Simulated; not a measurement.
Structure: AlGa3N4, ordered on the zincblende lattice (P-4m2) with 8 atoms a cell, at its r2SCAN minimum. Space group P-4m2 (No. 115), tetragonal; conventional cell a = 3.160 Å, c = 8.919 Å, 11.13 Å³ an atom. Around Al lie 4 N at 1.90 Å; around N lie 2 Al at 1.90 Å and 2 Ga at 1.95 Å; around Ga lie 4 N at 1.94–1.95 Å; around N lie 4 Ga at 1.94 Å; around Ga lie 4 N at 1.94 Å.

The questions ask for values computed with a plane-wave code on this geometry. No magnetic order. The prototype was imposed, so other structures may be more stable.

Question: What gap does PBE give, and where are the band edges?

Answer: With PBE the gap is 2.25 eV and direct, at Γ.

Question: How does the gap change from PBE to PBE+SOC (8×8×4)?

Answer: PBE+SOC gives a direct gap of 2.25 eV at Γ. The gap differs by 0.00 eV from PBE's.

Question: What does r2SCAN give for the gap (8×8×4 mesh)?

Answer: The r2SCAN gap is direct at Γ: 2.71 eV. The gap differs by +0.46 eV from PBE's.

Question: What do these levels agree on?

Answer: Spin-orbit coupling moves the least or the direct gap by up to 0.01 eV, so it can be left out where a tenth of an eV counts. Among these functionals the gap stays direct.

Only the levels marked +SOC include spin-orbit coupling.

Run but not listed, since they were read on a mesh alone, on too coarse a mesh, or into states of the vacuum: HSE06, PBE0.

Cost: 5 timed runs behind this (inputs of 8 atoms) needed 8.5 to 40 s of wall time each (median 38 s), on 4 threads of Arm Neoverse V1. For example: PBE band structure, 8.5 s; r2SCAN single point, 11 s; r2SCAN relaxation, 38 s; PBE relaxation, 38 s. This isn't a like-for-like benchmark. The hosts were shared, so the times are rough. The program was a development build.
